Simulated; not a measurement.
**What a trial cell of Te2As relaxes into**

Computed with DFT PBE, scalar-relativistic, plane waves, PAW. Cutoff 420 eV, Γ-centred k mesh, Gaussian smearing, no spin polarisation in the final step.

The start puts Te2As on the AlB2 structure type (P6/mmm, No. 191), with As in place of Al, Te in place of B, at a guessed volume.

```yaml
crystal:
  lattice:
    - [4.42815, 0.00000, 0.00000]
    - [-2.21407, 3.83489, 0.00000]
    - [0.00000, 0.00000, 4.78122]
  atoms:
    - { symbol: Te, position: [0.33333, 0.66667, 0.50000] }
    - { symbol: Te, position: [0.66667, 0.33333, 0.50000] }
    - { symbol: As, position: [0.00000, 0.00000, 0.00000] }
```

Cell and atoms relax at zero pressure; the relaxation can't lower the symmetry of the start. After a coarse first stage the cell is made exact in the group found at 0.06 Å.

Energies over the elements count from the elements' standard structures at the same level, with no empirical corrections.

Q: Which crystal results?

A: It keeps P6/mmm (No. 191), but not the shape of the type it started on. Conventional cell: a = 5.414 Å, c = 3.087 Å. Te has 5 Te at 3.09–3.13 Å and 6 As at 3.49 Å; As has 2 As at 3.09 Å and 12 Te at 3.49 Å.

Space group P6/mmm (No. 191). a = 5.414 Å, b = 5.414 Å, c = 3.087 Å, α = 90.00°, β = 90.00°, γ = 120.00°
```
atom site symmetry x y z
  Te    2d      -6m2  0.3333  0.6667  0.5000
  As    1a     6/mmm  0.0000  0.0000  0.0000
```

Q: What are its volume, energy, density and gap?

A: The volume per atom is 26.11 Å³ and the density is 7.00 g/cm³. The energy over the elements is 0.52 eV/atom and the gap on the 12×12×14 mesh is 0 eV (a metal).

The final run used a 12×12×14 mesh on its 3-atom cell and 0.10 eV smearing. The k mesh leaves about 4 meV/atom of noise in metals. Spin–orbit coupling is left out. A structure relaxed within its symmetry needn't be a true minimum.

Cost: 4 runs of about 3.4 core-minutes in all, on Intel Xeon Platinum 8259CL (Skylake/Cascade Lake) (shared hosts).